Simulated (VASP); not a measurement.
# FeGe: Mössbauer parameters

FeGe, P2_13 (no. 198), 8 atoms in the cell. LDA, Moessbauer parameters; PAW potentials Ge_d, Fe_sv (LDA set).

## Input

INCAR:
```
GGA      = CA             # functional
PREC     = Accurate       # precision mode
ENCUT    = 550            # plane-wave cutoff, eV
EDIFF    = 1E-7           # SCF threshold, eV
LREAL    = F              # projectors in reciprocal space
LASPH    = T              # aspherical terms in the spheres
ALGO     = Normal         # electronic algorithm
NELM     = 120            # most SCF steps
LWAVE    = F              # write WAVECAR
LCHARG   = F              # write CHGCAR
ISMEAR   = 0              # smearing method
SIGMA    = 0.02           # smearing width, eV
ISPIN    = 2              # spin polarisation
MAGMOM   = 0 0 0 0 3 3 3 3 # initial moments
LORBIT   = 11             # projections on sites
LMAXMIX  = 4              # l up to which the mixer works
KPAR     = 4            
LEFG     = T            
QUAD_EFG = -196 160     
LHYPERFINE= T            
NGYROMAG = -1.4897 1.3789
```

KPOINTS:
```
k-points
0
Gamma
  5 5 5
```

POSCAR:
```
FeGe
1.0
    4.6890000000      0.0000000000      0.0000000000
    0.0000000000      4.6890000000      0.0000000000
    0.0000000000      0.0000000000      4.6890000000
Ge Fe
4 4
Direct
    0.1580000000      0.3420000000      0.6580000000
    0.3420000000      0.6580000000      0.1580000000
    0.6580000000      0.1580000000      0.3420000000
    0.8420000000      0.8420000000      0.8420000000
    0.8650000000      0.6350000000      0.3650000000
    0.6350000000      0.3650000000      0.8650000000
    0.3650000000      0.8650000000      0.6350000000
    0.1350000000      0.1350000000      0.1350000000
```

Commands:
```
cat potpaw_LDA.64/Ge_d/POTCAR potpaw_LDA.64/Fe_sv/POTCAR > POTCAR
mpirun -np 4 vasp_std > vasp.out
```

## Result

Resonant nuclei:

| Atoms | Quadrupole splitting (mm/s) | Contact field (T) |
|---|---|---|
| Fe1, Fe2, Fe3, Fe4 | -0.06 | -14.7 |

Isotopes: Ge-73, Fe-57, excited state.

Limits: The run is of a ferromagnetic state; the crystal's own order may differ; these potentials hold the 3s shell of Fe in the valence; contact fields depend strongly on where it sits.

VASP 6.6.1 took 61 s on 4 cores (Intel Xeon 6975P-C (Granite Rapids)), a shared host.
